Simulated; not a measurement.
Theory: DFT PBE, scalar-relativistic, plane waves, PAW. All cells share a 420 eV cutoff and Γ-centred k meshes spaced at most about 0.3 Å⁻¹ (about 0.25 or finer for metals, 2π included). No spin polarisation.

These are static total energies at zero pressure.

Two relaxed structures of LiAl2:

A. Space group P-3m1 (No. 164), trigonal, a = 4.509 Å, c = 2.856 Å. Around Li lie 6 Al at 2.81 Å, 2 Li at 2.86 Å and 6 Al at 3.17 Å; Al is surrounded by 5 Al at 2.71–2.86 Å, 3 Li at 2.81 Å, 3 Li at 3.17 Å and 3 Al at 3.35 Å.

B. Space group Fm-3m (No. 225), cubic, a = 5.974 Å. Li has 8 Al at 2.59 Å; Al is surrounded by 4 Li at 2.59 Å and 6 Al at 2.99 Å.

Question: Which is lower in energy, and by how much?

Answer: A is lower, by 221 meV/atom. A has Li and Al ordered on bcc sites, space group P-3m1 (No. 164), 16.8 Å³/atom and no gap on its mesh; B has the fluorite type, space group Fm-3m (No. 225), 17.8 Å³/atom and no gap. Counting all near atoms (those within 1.25 times the shortest distance at each site; a plus sign parts nearer from farther groups), A has Li 8+6, Al 8+6 and B has Li 8, Al 4+6. The denser one is the lower, and pressure would at first widen the difference. Both come from invented guesses.

Cells relaxed within their symmetry can be saddle points.
